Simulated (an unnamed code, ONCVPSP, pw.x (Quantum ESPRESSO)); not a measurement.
## From atom to crystal: ONCV potential for Al (Z = 13)

ONCVPSP 4.0.1.1 (patched build) input, shortened (lines: element, Z, core and valence counts, functional; n l f; lmax; l rc ep ncon nbas qcut; lloc lpopt rc5 dvloc0; l nproj debl; icmod fcfact rcfact), LDA (Perdew-Wang 92), scalar-relativistic:

```
  Al 13.00    3    1  -001012      upf
    1    0    2.00
    2    0    2.00
    2    1    6.00
    3    0    2.00
    1
    0    1.60    0.00    4    7    3.80
    1    1.55    0.22    4    7    5.40
    4    5    1.50    0.00
    0    2    2.40
    1    1    2.70
    0    0.00    0.00
```

Crystal test: bcc Al in pw.x 7.5, no spin, 14³ k-points, Fermi–Dirac smearing 0.01 Ry, cutoffs 95/380 Ry. The reference is all-electron LAPW (unnamed code) with the same functional, mesh and smearing; V0 and B0 come from Birch–Murnaghan fits to the pressures at five volumes. Errors are pseudo minus all-electron; Δ is the rms difference of the E(V) curves that follow from these fits, minima aligned, over ±6 % about the mean V0. Mesh and smearing are coarse, so the numbers serve the comparison and aren't converged zero-temperature values; the lattice is a test structure that the element need not adopt.

All-electron: a0 = 3.191 Å (V0 = 16.24 Å³/atom), B0 = 73.6 GPa.

**Question.** How far does the potential miss the all-electron equation of state?

**Answer.** mean pressure error (GPa): -2.77; a0 (Å): 3.151; a0 error (%): -1.26; B0 error (%): +6.0; Δ (meV/atom): 10.1. This is a poor potential for the solid.

```tsv
V (Å³/atom)	P all-electron (GPa)	P pseudo (GPa)
15.411	4.35	1.18
15.816	2.08	-0.86
16.222	0.10	-2.64
16.628	-1.63	-4.19
17.033	-3.14	-5.54
```

**Question.** At the middle volume, how do free energy and pressure move when the wave cutoff is lowered (ecutrho kept at four times it)?

**Answer.**

```tsv
cutoff (Ry)	shift of F (meV/atom)	shift of P (GPa)
43	+18.8	+0.19
57	+13.4	+0.10
76	+6.3	+0.05
```

Input at the middle volume:

```
&control
  calculation='scf', prefix='x', pseudo_dir='./', outdir='./tmp', tstress=.true., disk_io='none'
/
&system
  ibrav=0, nat=1, ntyp=1, ecutwfc=95, ecutrho=380, nbnd=8,
  occupations='smearing', smearing='fd', degauss=0.01
/
&electrons
  conv_thr=1e-09, mixing_beta=0.4, electron_maxstep=70
/
ATOMIC_SPECIES
Al 1.0 Al.UPF
CELL_PARAMETERS angstrom
  -1.59470909 1.59470909 1.59470909
  1.59470909 -1.59470909 1.59470909
  1.59470909 1.59470909 -1.59470909
ATOMIC_POSITIONS crystal
Al 0.0000 0.0000 0.0000
K_POINTS automatic
14 14 14 0 0 0
```

```bash
pw.x < Al.scf.in > Al.scf.out
```

Lines of the output:

```
Message from routine setup:
     using ibrav=0 with symmetry is DISCOURAGED, use correct ibrav instead
     lattice parameter (alat)  =       5.2196  a.u.
     unit-cell volume          =     109.4715 (a.u.)^3
     number of electrons       =         3.00
     number of Kohn-Sham states=            8
     kinetic-energy cutoff     =      95.0000  Ry
     charge density cutoff     =     380.0000  Ry
     scf convergence threshold =      1.0E-09
     Exchange-correlation= SLA  PW   NOGX NOGC
     number of k points=   104  Fermi-Dirac smearing, width (Ry)=  0.0100
     iteration #  1     ecut=    95.00 Ry     beta= 0.40
     total energy              =      -4.21328328 Ry
     estimated scf accuracy    <       0.02820170 Ry
     iteration #  2     ecut=    95.00 Ry     beta= 0.40
     total energy              =      -4.21119465 Ry
     estimated scf accuracy    <       0.00942506 Ry
     iteration #  3     ecut=    95.00 Ry     beta= 0.40
     total energy              =      -4.21131207 Ry
     estimated scf accuracy    <       0.00000194 Ry
     iteration #  4     ecut=    95.00 Ry     beta= 0.40
     total energy              =      -4.21131467 Ry
     estimated scf accuracy    <       0.00000021 Ry
     iteration #  5     ecut=    95.00 Ry     beta= 0.40
     the Fermi energy is     7.8187 ev
!    total energy              =      -4.21131468 Ry
     estimated scf accuracy    <          8.5E-10 Ry
     smearing contrib. (-TS)   =      -0.00170368 Ry
     The total energy is F=E-TS. E is the sum of the following terms:
     one-electron contribution =       2.82957425 Ry
     hartree contribution      =       0.00535981 Ry
     xc contribution           =      -1.61026405 Ry
     ewald contribution        =      -5.43428101 Ry
     convergence has been achieved in   5 iterations
          total   stress  (Ry/bohr**3)                   (kbar)     P=      -26.43
     Message from routine punch:
     Nothing written, as per user request (disk_io='none')
```

The run at the middle volume (104 k-points, 5 iterations) took about 12 s on one core of a shared host (Neoverse-V2, 32 threads, 247 GiB, load 12).
